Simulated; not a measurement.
Input

```yaml
crystal:
  lattice:
    - [2.6138468591, 0.0, 0.0]
    - [-1.3069234296, 2.2636577816, 0.0]
    - [0.0, 0.0, 6.4038557419]
  atoms:
    - { symbol: Zn, position: [0.3333333333, 0.6666666667, 0.25] }
    - { symbol: Zn, position: [0.6666666667, 0.3333333333, 0.75] }
hamiltonian:
  xc: blyp
  pseudopotentials:
    kind: paw
    paw:
      Zn: "pseudopotentials/Zn.paw"
basis:
  ecutwfc: 420
  fft_grid_basis: typed
kpoints:
  mp_grid: { grid: [23, 23, 8], shift: [0, 0, 0] }
magnetization:
  spin_polarized: false
scf:
  occupations: { method: fermi_dirac, width: 0.1 }
```

Terminal output

```
Engine: dft, x86_64-unknown-linux-gnu
Pseudopotentials: kind: paw
Pseudopotential: Zn, paw, valence charge 12, recommended cutoff 420 eV (normal) 
Functional definition: BLYP
  parameter beta = 0.0042
  parameter a = 0.04918
  parameter b = 0.132
  parameter c = 0.2533
  parameter d = 0.349
  exchange = b88_x(beta = beta)
  correlation = lyp_c(a = a, b = b, c = c, d = d)
Crystal: 2 atoms, lattice volume = 37.891 Å³
Basis set: ecut = 420 eV, 771 PW (Γ), exchange–correlation on 36×36×90 points (8 copies of the dense FFT grid, shifted against one another)
Bands: 16, of which v1, the nominal top of the filled ones, is band 12 counted from 1 (11 counted from 0)
Symmetry: 24 space group operations
Space group: P63/mmc (ITA 194), of the structure as read, at distance tolerance 3.4e-5 Å
k-points: 280 of 4232
Non-local potential: Zn, projectors of the file, l = 0: 2, l = 1: 2, l = 2: 3, l = 3: 1
PAW form: soft (Blöchl's): semilocal exchange-correlation on the pseudo side does not see the compensation charge
PAW frozen core: Zn, regenerated for the run's functional, and the local potential with it (the file was generated under x = pbe(κ = 0.804, μ = 0.2195149727645171), c = pbe(β = 0.06672455060314922))
PAW one-centre angular grid: Zn, 590 points (default); XC on 64 Gauss nodes
Initial density: superposition of atomic densities (neutral atoms: chi_scale 0, normalization atom), corrected by the library's trained network
Initial wavefunctions: pseudopotential atomic-orbital guess
Functional: x = b88, c = lyp
SCF iter   1: F=—  HF=-6656.918054 eV  |F-HF|=—  |Δ(HF+E_count)|=         —  Δρ=4.93e-3  dr2=9.66e-3  ethr=1.77e-3  ⟨swp⟩=5.2  Hψ=21729  notcnv=0
SCF iter   2: F=—  HF=-6656.917951 eV  |F-HF|=—  |Δ(HF+E_count)|=   1.02e-4  Δρ=3.29e-3  dr2=3.89e-3  ethr=4.03e-5  ⟨swp⟩=1.2  Hψ=6871  notcnv=0
SCF iter   3: F=—  HF=-6656.918593 eV  |F-HF|=—  |Δ(HF+E_count)|=   6.42e-4  Δρ=1.92e-3  dr2=9.37e-4  ethr=1.62e-5  ⟨swp⟩=2.1  Hψ=7686  notcnv=0
SCF iter   4: F=—  HF=-6656.918018 eV  |F-HF|=—  |Δ(HF+E_count)|=   5.75e-4  Δρ=5.42e-4  dr2=4.38e-5  ethr=3.90e-6  ⟨swp⟩=2.0  Hψ=7630  notcnv=0
SCF iter   5: F=—  HF=-6656.918064 eV  |F-HF|=—  |Δ(HF+E_count)|=   4.52e-5  Δρ=1.93e-4  dr2=7.18e-6  ethr=1.83e-7  ⟨swp⟩=2.1  Hψ=7517  notcnv=0
SCF iter   6: F=—  HF=-6656.918062 eV  |F-HF|=—  |Δ(HF+E_count)|=   1.91e-6  Δρ=3.92e-5  dr2=3.11e-7  ethr=2.99e-8  ⟨swp⟩=2.1  Hψ=7341  notcnv=0
SCF iter   7: F=-6656.918062 eV  HF=-6656.918062 eV  |F-HF|=2.97e-9  |Δ(HF+E_count)|=   1.33e-7  Δρ=4.85e-6  dr2=5.16e-9  ethr=4.17e-10  ⟨swp⟩=3.0  Hψ=12208  notcnv=0
SCF 1 converged in 7 iterations: F = -6656.918062 eV  dr2 = 5.16e-9
SCF converged after 7 iterations
Free energy (F): -6656.918062 eV
Harris-Foulkes:  -6656.918062 eV  (|F-HF|=2.97e-9)
Internal energy: -6656.900933 eV  (E = F + TS)
E sigma→0 (E₀):  -6656.909497 eV
Entropy (-TS):   -0.017129 eV (-8.564 meV/atom)
Fermi energy:    8.419287 eV
--- Per-component energies (eV) ---
  E_band       = 39.185760
  E_kinetic    = 261.664974
  E_local      = -3489.683594  (includes V_loc(G=0)·N_el)
  E_nonlocal   = 1215.296037
  E_hartree    = 1467.223971
  E_xc         = -272.081802
  E_vxc        = -101.418220  (∫ρ·V_xc dr)
  E_paw        = -3671.119164  (= ΣΔE_a)
  E_vpaw       = -781.115577  (= ΣTr[D̂ρ^β])
  E_aug_tail   = -0.000756  (compensation charges beyond the density's cutoff)
  E_ewald      = -2168.069354
  E_core_change = -0.131244  (= ΣΔE_core)
  E_smearing   = -0.017129  (= −TS)
  E_closure    = 0.000000  (closes the sum)
  Σ components = -6656.918062   (vs F -6656.918062, Δ=0.00e0)
```

Timing: a run of the calculation behind this (2 atoms in its input) took 1.2 s (wall time) on 4 threads (processor not recorded). The program was a development build.
